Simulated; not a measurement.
The calculation used DFT PBE, scalar-relativistic, plane waves, PAW. All cells share a 420 eV cutoff and Γ-centred k meshes spaced at most about 0.3 Å⁻¹ (about 0.25 or finer for metals, 2π included). No spin polarisation.

Temperature and zero-point effects are left out.

Two relaxed structures of Si2Te4S:

A.

```
CELL_PARAMETERS angstrom
-3.88805 3.88805 3.39171
3.88805 -3.88805 3.39171
3.88805 3.88805 -3.39171
ATOMIC_POSITIONS crystal
Si 0.25000 0.75000 0.50000
Si 0.75000 0.25000 0.50000
Te 0.18185 0.31266 0.49451
Te 0.81815 0.68734 0.50549
Te 0.31266 0.81815 0.13081
Te 0.68734 0.18185 0.86919
S 0.00000 0.00000 0.00000
```

B.

```
CELL_PARAMETERS angstrom
6.94443 0.00000 0.00000
0.00000 3.88885 0.00000
-1.96100 0.00000 6.77010
ATOMIC_POSITIONS crystal
Si 0.50000 0.00000 0.50000
Si 0.00000 0.50000 0.50000
Te 0.23938 0.00000 0.73593
Te 0.26973 0.50000 0.26423
Te 0.76062 0.00000 0.26407
Te 0.73027 0.50000 0.73577
S 0.00000 0.00000 0.00000
```

Question: Which is lower in energy, and by how much?

Answer: B is lower, by 50 meV/atom. A has space group I4/m (No. 87), 29.3 Å³/atom and no gap on its mesh; B has space group P2/m (No. 10), 26.1 Å³/atom and no gap. Counting Si or Te atoms around S (for each partner element, those within 1.25 times its shortest distance or 1.15 times the sum of covalent radii, where it is the nearest in units of that sum or under 1.3), A has S 4 and B has S 6. The denser one is the lower, and pressure would at first widen the difference. Even the lower one lies +0.14 eV/atom against the reference forms of the elements (uncorrected), so neither is stable at this level. In A, around Si lie 4 Te at 2.65 Å; around Te lie 2 Si at 2.65 Å and 1 S at 2.81 Å; around S lie 4 Te at 2.81 Å. In B, Si on its first site is surrounded by 6 Te at 2.76–2.78 Å; Te on its first site has 3 Si at 2.78–2.79 Å and 1 S at 2.82 Å; S has 6 Te at 2.82–2.97 Å; 2 more sites not described. Both come from invented guesses. The lowest form computed isn't among them: it has space group C2/m (No. 12), 27.1 Å³/atom and lies 17 meV/atom below the best shown.

These runs have no spin–orbit coupling, which can matter for Te. Cells relaxed within their symmetry can be saddle points. Some types were kept out of the candidates beforehand, so the set may lack a known form.
